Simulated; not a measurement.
TiS:

```xyz
2
Lattice="3.6087 0.0000 0.0000 -1.8043 3.1252 0.0000 0.0000 0.0000 3.5219" Properties=species:S:1:pos:R:3 pbc="T T T"
Ti    0.0000    0.0000    0.0000
S     1.8043    1.0417    1.7609
```

The cell comes from a database or a generator and needn't be the stable form of this composition.

```yaml
Program: an electronic-structure code
Task: relaxation of cell and atoms
Functional: PBE0
Potentials_or_basis: built-in PAW
Cutoff: "420 eV (not typed: the program's choice for these potentials)"
k_mesh: 5 × 5 × 4
Occupations: fermi-dirac, width 0.05 eV
Spin: no spin polarisation
```

At the start: volume 19.86 Å³/atom.

**Question.** How do energy, volume and symmetry change on relaxing?

**Answer.** It ends after 8 steps and the volume is 14.48 Å³/atom (-27.1 %); space group P-6m2 (No. 187, to 0.05 Å).

Step by step:
```
step  energy change (eV)  largest force (eV/Å)  volume (Å³)
   1              0.0000                0.0000        39.72
   2             -0.7347                0.0000        34.56
   3             -1.1159                0.0000        29.76
   4             -1.1241                0.0000        28.66
   5             -1.1265                0.0000        28.93
   6             -1.1266                0.0000        28.97
   7             -1.1266                0.0000        28.96
   8             -1.1243                0.0000        28.96
```

Final structure:
```
Ti S
1.0
     3.23801    0.00000    0.00000
    -1.61901    2.80420    0.00000
     0.00000    0.00000    3.18975
Ti S
1 1
Direct
  0.00000 0.00000 0.00000
  0.66667 0.33333 0.50000
```

Caveat: the k mesh is coarse (spacing up to 0.45 Å⁻¹), so the values aren't converged, least of all with exact exchange; the volume moved by over 15 %; the plane-wave basis is chosen anew once the cell has moved, so the energies of steps on either side of that aren't comparable; the PAW data sets come from PBE, with cores solved anew for the run's functional, which leaves a small shift of forces and pressure.

A run of the PBE0 cell relaxation behind this (2 atoms in its input) took 2 min of wall time on 2 threads of Intel Xeon Platinum 8375C (Ice Lake), with a peak memory of 0.83 GiB. Launch command: `dft run input.yaml --threads 2 --pin off --max-ram 5632MiB --backend cpu --events-out ev --progress --plain --runs-dir out`. The host was shared, and the program was a development build.
